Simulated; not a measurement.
Theory: DFT PBE, scalar-relativistic, plane waves, PAW. The screen uses 420 eV, coarse Γ-centred meshes (up to 0.6 Å⁻¹ on the start cell), Gaussian smearing of 0.2 eV, tolerances of 0.08 eV/Å and 0.8 GPa and 16 steps at most, with the symmetry of each start kept. No spin polarisation. Energies are free energies per atom, good to about 0.1 eV/atom between metallic cells, end volumes are rough, and groups of ends are read at 0.1 Å.

Two trial cells of Rb₃Sr₃Pb₂, not yet relaxed:

A.

```
Rb Sr Pb
1.0
     6.43761    0.00000    0.00000
    -3.21880    5.57513    0.00000
     0.00000    0.00000    9.35364
Rb Sr Pb
3 3 2
Direct
  0.50000 0.00000 0.00000
  0.00000 0.50000 0.00000
  0.50000 0.50000 0.00000
  0.00000 0.00000 0.80085
  0.00000 0.00000 0.19915
  0.00000 0.00000 0.50000
  0.33333 0.66667 0.50000
  0.66667 0.33333 0.50000
```

B.

```
Rb Sr Pb
1.0
     6.00550    0.00000    0.00000
    -3.00275    5.20091    0.00000
     0.00000    0.00000    9.13882
Rb Sr Pb
3 3 2
Direct
  0.00000 0.00000 0.00000
  0.33333 0.66667 0.59250
  0.66667 0.33333 0.40750
  0.50000 0.00000 0.00000
  0.00000 0.50000 0.00000
  0.50000 0.50000 0.00000
  0.33333 0.66667 0.27180
  0.66667 0.33333 0.72820
```

Problem. Does the order of the two change on relaxation?

Solution. As given, A is lower by 0.31 eV/atom. Relaxed, B is lower by 0.53 eV/atom, so the order turns round. A goes from P6/mmm at 42.0 Å³/atom to P6/mmm at 70.0 Å³/atom and gains 0.31 eV/atom. B goes from P-3m1 at 35.7 Å³/atom to P-3m1 at 78.6 Å³/atom and gains 1.14 eV/atom. The closest pair in A goes from Sr–Sr at 2.81 Å to Rb–Rb at 3.59 Å. The closest pair in B goes from Rb–Pb at 2.93 Å to Sr–Pb at 3.32 Å. At the end: counting all near atoms (those within 1.25 times the shortest distance at each site; a plus sign parts nearer from farther groups; a slash parts the counts of unlike sites), A has Rb 4+4, Sr 1+6/8, Pb 6 and B has Rb 1/6, Sr 2, Pb 4. The lowest end among all the guesses of this search lies 0.18 eV/atom under the better of the two.

These runs have no spin–orbit coupling, which can matter for Pb.

Of two of the runs behind this (PBE cell relaxation; inputs of 8 atoms), the shorter took 2.1 min of wall time and the longer 2.2 min, on one thread of Arm Neoverse V2. Launch command: `dft run input.yaml --threads 1 --pin off --max-ram 2560MiB --backend cpu --events-out ev --progress --plain --runs-dir out`. The hosts were shared, and the program was a development build.
